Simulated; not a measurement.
This LaY3O6 structure is the end of a relaxation. The cell was found from a structure generator's guess, not taken from experiment.

Computed with DFT PBE, scalar-relativistic, plane waves, PAW. Cutoff 420 eV, Γ-centred mesh, Gaussian smearing, no spin polarisation.

```
CELL_PARAMETERS angstrom
3.74350 0.00000 0.00000
-1.87175 3.24197 0.00000
0.00000 0.00000 11.93893
ATOMIC_POSITIONS crystal
La 0.33333 0.66667 0.11966
Y 0.66667 0.33333 0.37982
Y 0.66667 0.33333 0.86352
Y 0.33333 0.66667 0.62192
O 0.66667 0.33333 0.18712
O 0.66667 0.33333 0.67440
O 0.33333 0.66667 0.33587
O 0.33333 0.66667 0.81890
O 0.00000 0.00000 0.99216
O 0.00000 0.00000 0.50664
```

Formation energies are uncorrected and refer to the elements' standard structures at the same level (O₂ as a molecule).

Question: Find its symmetry and describe it.

Answer: P3m1 (No. 156). Conventional cell: a = 3.744 Å, c = 11.939 Å. La is surrounded by 3 O at 2.31 Å, 4 O at 2.58–2.64 Å, 1 O at 3.59 Å, 6 La at 3.74 Å and 6 Y at 3.74–3.78 Å; Y on its first site is surrounded by 4 O at 2.22–2.30 Å, 3 O at 2.64 Å, 1 O at 3.52 Å, 9 Y at 3.61–3.74 Å and 3 La at 3.78 Å; Y on its second site has 4 O at 2.23–2.26 Å, 3 O at 2.65 Å, 9 Y at 3.60–3.74 Å and 3 La at 3.74 Å; O on its first site is surrounded by 1 Y at 2.30 Å, 3 La at 2.31 Å, 3 O at 2.80 Å and 3 O at 3.18 Å; 6 more sites not described.

Question: What is its formation energy per atom?

Answer: −3.455 eV/atom. It lies below the elements, which doesn't yet make it stable against other compounds or structures.

Question: Is it a metal?

Answer: No, the gap on the 6×6×2 mesh is 4.01 eV.

The last run used a 6×6×2 mesh (in the run's order of axes) for its 10-atom cell and Gaussian smearing of 0.02 eV. Kohn–Sham gaps at this level usually fall short of measured ones. A later test with randomly moved atoms came back to the same energy, though modes that don't fit the test's cell weren't probed.

Wall time of the runs with 10 atoms in the input, where recorded: PBE single point, 21 s; PBE cell relaxation (2 runs), 1.8 to 3.2 min each. They ran on one thread of Intel Xeon at 2.5 GHz (Skylake/Cascade Lake). Launch command: `dft run input.yaml --threads 1 --pin off --max-ram 2560MiB --backend cpu --events-out ev --progress --plain --runs-dir out`. This isn't a like-for-like benchmark. The hosts were shared with other jobs. The program was a development build.
